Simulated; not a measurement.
## Energy ranking of Al3B2W structures

All numbers below come from DFT PBE, scalar-relativistic, plane waves, PAW. Settings: cutoff 420 eV, Γ-centred meshes spaced at most about 0.3 Å⁻¹, and about 0.25 Å⁻¹ or finer for metals (2π included), Gaussian smearing. No spin polarisation.

Energies over the elements count from the elements' standard structures at the same level, with no fitted energy shifts.

These are static total energies at zero pressure. Larger cells and other orderings weren't all tried, so the list isn't exhaustive. These runs have no spin–orbit coupling, which can matter for W.

Invented guesses were relaxed alike, and ends that match in structure were merged. ΔE counts from the first row. Coordination counts B atoms around Al and W (those within 1.25 times the shortest such distance or 1.15 times the sum of covalent radii, 1.27 where that leaves under three; a plus sign parts nearer from farther groups; the shortest distance is added where it exceeds 1.18 times the sum of covalent radii; a slash parts the counts of unlike sites). The ends were matched against large subsets of the Crystallography Open Database and the Materials Project, so a missing match doesn't prove that a structure is unreported.

```json
{"#": "1", "reached from": "Mo2As3P type (Cm)", "type and space group": "Cm (No. 8)", "atoms": "6", "Å³/atom": "12.1", "coordination": "Al 3/4+1, W 3", "ΔE (meV/atom)": "0", "gap on mesh (eV)": "0.00", "in databases": "no match"}
{"#": "2", "reached from": "a cell proposed by chemical analogy", "type and space group": "P3m1 (No. 156)", "atoms": "6", "Å³/atom": "12.7", "coordination": "Al 4 from 3.8 Å/4 from 3.9 Å/6 from 2.4 Å, W 6", "ΔE (meV/atom)": "18", "gap on mesh (eV)": "0.00", "in databases": "no match"}
{"#": "3", "reached from": "a cell proposed by chemical analogy", "type and space group": "Amm2 (No. 38)", "atoms": "6", "Å³/atom": "11.8", "coordination": "Al 1/6, W 6", "ΔE (meV/atom)": "72", "gap on mesh (eV)": "0.00", "in databases": "no match"}
{"#": "4", "reached from": "a cell proposed by chemical analogy", "type and space group": "Amm2 (No. 38)", "atoms": "6", "Å³/atom": "11.9", "coordination": "Al 1/6/6 from 2.4 Å, W 1", "ΔE (meV/atom)": "91", "gap on mesh (eV)": "0.00", "in databases": "no match"}
```

The lowest: Space group Cm (No. 8), monoclinic, a = 9.279 Å, b = 3.237 Å, c = 6.260 Å, β = 129.4°. Al on its first site has 4 B at 2.38–2.44 Å, 3 W at 2.73–2.74 Å, 1 B at 2.81 Å and 8 Al at 2.81–3.24 Å; Al on its second site is surrounded by 4 B at 2.37–2.38 Å, 3 Al at 2.73 Å, 3 W at 2.83–2.96 Å, 1 B at 2.90 Å, 3 Al at 2.93–3.07 Å and 2 Al at 3.24 Å; Al on its third site is surrounded by 2 B at 2.21 Å, 1 B at 2.39 Å, 5 Al at 2.73–2.81 Å, 3 W at 2.74 Å and 1 Al at 2.98 Å; B on its first site is surrounded by 1 B at 1.73 Å, 2 Al at 2.21 Å, 1 W at 2.37 Å and 4 Al at 2.38–2.44 Å; W has 3 B at 2.26–2.37 Å, 9 Al at 2.73–2.96 Å and 2 W at 3.24 Å; 1 more site not described. Its energy over the elements is −0.06 eV/atom. Whether it is stable depends on the other phases of the system, which aren't compared here. An observed structure of this formula, if there is one, may be missing.

```xyz
6
Lattice="4.6393 -1.6184 0.0000 4.6393 1.6184 0.0000 -3.9747 0.0000 4.8357" Properties=species:S:1:pos:R:3 pbc="T T T"
Al    2.0301    0.0000    4.1012
Al    3.3138    0.0000    0.7485
Al   -0.6795    0.0000    2.8536
B     4.8377    0.0000    4.0729
B     0.4126    0.0000    0.7308
W     5.9971    0.0000    2.0002
```

The second: Space group P3m1 (No. 156), trigonal, a = 2.973 Å, c = 9.917 Å. Around Al on its first site lie 6 B at 2.42–2.46 Å, 3 Al at 2.75 Å and 6 Al at 2.97 Å; Al on its second site has 3 W at 2.77 Å and 9 Al at 2.81–2.97 Å; B on its first site has 3 B at 1.72 Å, 3 W at 2.39 Å and 3 Al at 2.42 Å; W is surrounded by 6 B at 2.35–2.39 Å, 3 Al at 2.77 Å and 6 W at 2.97 Å; 2 more sites not described. Counting B atoms around Al and W, the first has Al 3/4+1, W 3 and the second has Al 4 from 3.8 Å/4 from 3.9 Å/6 from 2.4 Å, W 6. The first holds B–B pairs (shortest 1.73 Å); the second holds B–B nets (shortest 1.72 Å). Cells relaxed within their symmetry can be saddle points.

```cif
data_structure
_symmetry_space_group_name_H-M 'P3m1'
_symmetry_Int_Tables_number 156
_cell_length_a 2.9731
_cell_length_b 2.9731
_cell_length_c 9.9169
_cell_angle_alpha 90.000
_cell_angle_beta 90.000
_cell_angle_gamma 120.000
_cell_volume 75.91
loop_
_atom_site_label
_atom_site_type_symbol
_atom_site_symmetry_multiplicity
_atom_site_Wyckoff_symbol
_atom_site_fract_x
_atom_site_fract_y
_atom_site_fract_z
_atom_site_occupancy
Al1 Al 1 a 0.00000 0.00000 0.82466 1
Al2 Al 1 b 0.33333 0.66667 0.38345 1
Al3 Al 1 c 0.66667 0.33333 0.60772 1
B1 B 1 b 0.33333 0.66667 0.99730 1
B2 B 1 c 0.66667 0.33333 0.00240 1
W1 W 1 a 0.00000 0.00000 0.16449 1
```

Some structure types and database cells were kept out of the candidates from the start, so a known form may be missing.
